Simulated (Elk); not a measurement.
## A metal with nuclear charge 30.33 (Zn–Ga)

The nuclei carry fractional charges, and the cell as many electrons: an alchemical model of alloying.

Elk 11.2.3 (with local patches), all-electron APW+lo, PBE, scalar-relativistic bands, R·Kmax = 7.5, lmax = 8, energies extrapolated to zero smearing, Fermi–Dirac smearing of 0.082 eV, spheres of 2.44 bohr, meshes bcc 17×17×17, fcc 17×17×17, hcp 16×16×9; all structures at 15.44 Å³/atom, hcp at c/a = 1.62. For eight real non-magnetic metals such differences agreed with a second LAPW code within 2 meV/atom on the same meshes, but the meshes themselves leave up to 10 meV/atom. N(EF) comes from the interpolated density of states. The volume was set, not relaxed.

```csv
structure,"E − E(bcc, no spin) (meV/atom)","N(EF), interpolated DOS (states/eV/atom)"
bcc,0.0,0.36
fcc,-94.6,?
hcp,?,0.36
```

Question: Give the missing entry: row "hcp", column "E − E(bcc, no spin) (meV/atom)".

Answer: -54.0.

Question: What belongs in the row "fcc", column "N(EF), interpolated DOS (states/eV/atom)"?

Answer: 0.27.

Timing: 3 timed runs behind this needed 9 to 22 s of wall time each, on one thread of Intel Xeon 6975P-C (Granite Rapids). Launch command: `OMP_NUM_THREADS=1 elk`. The hosts were shared with other jobs.
